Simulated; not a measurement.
The calculation used an electronic-structure code, DFT PBE, scalar-relativistic, plane waves, PAW. Settings: cutoff 420 eV, Γ-centred meshes spaced at most about 0.3 Å⁻¹, and about 0.25 Å⁻¹ or finer for metals (2π included), Gaussian smearing. Spin is collinear in cells that carry moments; the others ran without spin or lost their moments.

All energies are static (0 K, no zero-point motion).

Question: Which of these relaxed structures of Sc2GaN3 is the lowest in energy?
A.
(parallel moments up to 0.6 μB)
```xyz
6
Lattice="3.1411 0.0000 0.0000 0.0000 3.1411 0.0000 0.0000 0.0000 8.7053" Properties=species:S:1:pos:R:3 pbc="T T T"
Sc    1.5705    1.5705    6.3080
Sc    1.5705    1.5705    2.3973
Ga    0.0000    0.0000    0.0000
N     0.0000    0.0000    6.8489
N     0.0000    0.0000    1.8565
N     1.5705    1.5705    4.3527
```

B.
(no moments)
```xyz
6
Lattice="3.1563 0.0000 0.0000 -1.5782 2.7335 0.0000 0.0000 0.0000 7.5762" Properties=species:S:1:pos:R:3 pbc="T T T"
Sc    0.0000    1.8223    2.4749
Sc    1.5782    0.9112    5.1013
Ga    0.0000    0.0000    0.0000
N     0.0000    1.8223    6.3787
N     1.5782    0.9112    1.1975
N     0.0000    0.0000    3.7881
```

C.
(no moments)
```xyz
12
Lattice="3.4575 0.0000 0.0000 -1.7288 2.9943 0.0000 0.0000 0.0000 15.7068" Properties=species:S:1:pos:R:3 pbc="T T T"
Sc    0.0000    1.9962    5.1945
Sc    0.0000    1.9962   10.3317
Sc    1.7288    0.9981    2.4783
Sc    1.7288    0.9981   13.0479
Ga    0.0000    1.9962    0.0040
Ga    1.7288    0.9981    7.8574
N     0.0000    1.9962    1.9716
N     0.0000    1.9962    7.3489
N     0.0000    1.9962   12.4532
N     1.7288    0.9981    4.5998
N     1.7288    0.9981    9.8250
N     1.7288    0.9981   15.2023
```

D.
(no moments)
```xyz
6
Lattice="3.3789 0.0000 0.0000 -1.6895 2.9262 0.0000 0.0000 0.0000 8.3013" Properties=species:S:1:pos:R:3 pbc="T T T"
Sc    0.0000    1.9508    0.0347
Sc    1.6895    0.9754    5.4774
Ga    0.0000    0.0000    2.7923
N     1.6895    0.9754    7.6004
N     0.0000    0.0000    4.7635
N     0.0000    1.9508    2.1604
```

Answer: B. The next of these, C, lies 24 meV/atom higher. Forms: B P-3m1; C P6_3mc; D P3m1; A P4/mmm. Counting N atoms around Ga and Sc (those within 1.25 times the shortest such distance or 1.15 times the sum of covalent radii, 1.27 where that leaves under three; a plus sign parts nearer from farther groups): B has Sc 6, Ga 6; C has Sc 4, Ga 4; D has Sc 4, Ga 4; A has Sc 1+4, Ga 2. All come from invented guesses. Shaken at random and relaxed again, B came back.

The k mesh leaves some 4 meV/atom of noise in the energy of each metallic cell. Another magnetic order may lie lower. Cells without such a test can be saddle points. Some structure types and database cells were kept out of the candidates from the start, so a known form may be missing.
